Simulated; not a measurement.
Method: DFT PBE, scalar-relativistic, plane waves, PAW, and for the lanthanide a 4f-in-core norm-conserving potential. Cutoff 690 eV, Γ-centred meshes of about 0.25 Å⁻¹ or finer for metals and 0.3 Å⁻¹ for insulators (2π included), Gaussian smearing. No spin polarisation.

This relaxed SmAl₂F cell comes from a structure search over trial cells.

```cif
data_structure
_symmetry_space_group_name_H-M 'P 1'
_symmetry_Int_Tables_number 1
_cell_length_a 9.1631
_cell_length_b 9.1631
_cell_length_c 9.1631
_cell_angle_alpha 154.083
_cell_angle_beta 154.083
_cell_angle_gamma 36.979
_cell_volume 146.76
loop_
_atom_site_label
_atom_site_type_symbol
_atom_site_fract_x
_atom_site_fract_y
_atom_site_fract_z
_atom_site_occupancy
Sm1 Sm 0.16124 0.16124 0.00000 1
Sm2 Sm 0.83876 0.83876 0.00000 1
Al1 Al 0.59570 0.59570 0.00000 1
Al2 Al 0.40430 0.40430 0.00000 1
Al3 Al 0.50000 0.00000 0.50000 1
Al4 Al 0.00000 0.50000 0.50000 1
F1 F 0.75000 0.25000 0.50000 1
F2 F 0.25000 0.75000 0.50000 1
```

Question: Is it a true minimum?

Answer: As far as tested, yes. The phonons at Γ show no imaginary mode. (Phonon run: 10×10×10 k mesh, Gaussian smearing of 0.10 eV.) After random moves of the atoms it relaxes back. Other q points weren't tested. The optical modes at Γ run from 68 to 370 cm⁻¹. Sm has 4 F at 2.57 Å, 4 Al at 3.12 Å, 4 Al at 3.47 Å, 8 Sm at 4.11–4.24 Å and 1 Al at 4.22 Å; Al on a site of symmetry 4mm is surrounded by 4 Al at 2.64 Å, 4 Sm at 3.12 Å, 1 Al at 3.33 Å and 4 F at 3.38 Å; Al on a site of symmetry mmm has 4 Al at 2.64 Å, 4 Al at 2.91 Å and 4 Sm at 3.47 Å; F is surrounded by 4 Sm at 2.57 Å, 4 F at 2.91 Å and 4 Al at 3.38 Å.

Phonons of metals hang on the k mesh and the smearing.

The lanthanide is trivalent by construction, without f bands, f moments or other valences.

Wall times, where recorded: PBE cell relaxation (8 atoms), 4.4 min on one thread; PBE phonon run, 17 min on 3 threads. They ran on Intel Xeon Platinum 8375C (Ice Lake). Launch command of the longer: `dft run input.yaml --threads 3 --pin off --max-ram 8448MiB --backend cpu --events-out ev --progress --plain --runs-dir out`. The times give a sense of scale, and aren't a controlled comparison. The hosts were shared, so the times are rough. The program was a development build.
